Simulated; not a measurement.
# GdBr₃ in the BiF3-type structure

Level of theory: DFT, PBE, scalar-relativistic, collinear spin; plane waves to 420 eV with PAW datasets, 10×10×10 k-mesh, Gaussian smearing of 0.05 eV; PAW files: the program's generated set soft_2.

```
Gd Br
1.0
     0.00000    3.72863    3.72863
     3.72863    0.00000    3.72863
     3.72863    3.72863    0.00000
Gd Br
1 3
Direct
  0.00000 0.00000 0.00000
  0.50000 0.50000 0.50000
  0.25000 0.25000 0.25000
  0.75000 0.75000 0.75000
```

This is a trial structure; measured cells of the compound in the Crystallography Open Database are in space group C2/m.

The geometry is fixed. Moments are started on Gd in several ways. q is the propagation vector of an order in a doubled cell, in units of this cell's reciprocal vectors; doubled cells take an equivalent mesh or are counted from a ferromagnetic run in the same cell, unless said otherwise. Energies count from the first row, the state in which the cell was relaxed.

The starts:
- ferromagnetic
- no spin polarisation
- antiparallel, q = (0, 0, 1/2)
- antiparallel, q = (0, 1/2, 1/2)

Question: Which start ends lowest?

Answer: None is resolved: all magnetic starts end within 0.4 meV/atom of each other.

| start | largest typed moment (μB) | ΔE (meV/atom) | gap on the mesh (eV) | P (GPa) | final spin moments (μB) |
| --- | --- | --- | --- | --- | --- |
| ferromagnetic | 7.56 | 0.0 | 0.41 | -0.1 | Gd 6.86; Br 0.06 |
| no spin polarisation | 0.00 | 1900.9 | metal | 0.6 | none |
| antiparallel, q = (0, 0, 1/2) | 7.00 | -0.4 | 0.52 | -0.1 | Gd 6.85, -6.85 |
| antiparallel, q = (0, 1/2, 1/2) | 7.00 | -0.2 | 0.43 | -0.1 | Gd 6.85, -6.85 |

The row without spin polarisation prices the pairing of the open shell's electrons, not a magnetic ordering energy.

Only orders that fit these small cells were tried, so the real crystal's order may be another.

Hund's first rule gives Gd³⁺ with 7 f electrons 7 unpaired spins, a spin moment of 7 μB; the run has 6.86 μB on Gd (atomic spheres) and 7.22 f electrons on orthogonalised orbitals. The moment is close to the ion's, so in this run the shell is localised and nearly fully polarised.

Semilocal functionals without a U place occupied f levels too high and empty ones too low, so gaps that touch them come out too small. These numbers lack spin–orbit coupling. Site moments are of spin, integrated over atomic spheres.

Time and hardware: 6 of the runs behind this (inputs of 4 to 8 atoms) took 4.4 to 59 s of wall time each (median 32 s), on 2 threads of Arm Neoverse V1. Launch command: `dft run input.yaml --threads 2 --pin off --max-ram 2662MiB --backend cpu --events-out ev --progress --plain --runs-dir out`. The hosts were shared with other jobs. The program was a development build.
